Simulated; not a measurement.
# WO2 at a changed volume: Coordination and O-17 quadrupole coupling

Cell: a refined structure from the COD, relaxed with PBE at fixed cell and then changed (volume scaled by 1.04, ions relaxed).

Space group P2_1/c (No. 14); a = 5.6367, b = 4.9631, c = 5.7389 Å, β = 120.44°.

```
site  Wyckoff  site symmetry       x       y       z
   W       4e              1  0.7708  0.0061  0.7844
  O5       4e              1  0.8883  0.7792  0.1210
  O9       4e              1  0.6088  0.3006  0.9078
```

One atom of each set is listed.

All values are calculated (DFT, PBE, plane waves and PAW, scalar-relativistic, collinear spin, 420 eV cutoff, Γ-centred 8×8×8 k-points, Fermi–Dirac smearing 0.05 eV), not measured. Start moments as typed (μB): 2 on each W, none on the rest.

Q(O-17) = -25.58 mb.

Task: Order the O environments from the weakest to the strongest quadrupole coupling.
A. O9: 3 W at 2.03–2.11 Å
B. O5: 3 W at 1.99–2.03 Å; also 1 W at 3.24 Å

Result: A (2.00 MHz, η = 0.73), B (2.29 MHz, η = 0.61).

At O9 V_zz stands upright on the plane through its three neighbours (within 1°).

With no gap above 0.1 eV, as in a metal, the gradients converge slowly in k; expect changes of a tenth or more on a denser mesh. Without spin–orbit coupling the gradients at and beside W can be off by some per cent, at some sites by more. The start moments die out, and the run ends without spin.

Cost: the run behind this (12 atoms in its input) took 3.1 min (wall time) on 4 threads of Intel Xeon Platinum 8259CL (Skylake/Cascade Lake), with a peak memory of 2.8 GiB. Launch command: `dft run input.yaml --threads 4 --pin off --max-ram 8192MiB --backend cpu --events-out ev --progress --plain --runs-dir out`. The host was shared, and the program was a development build.
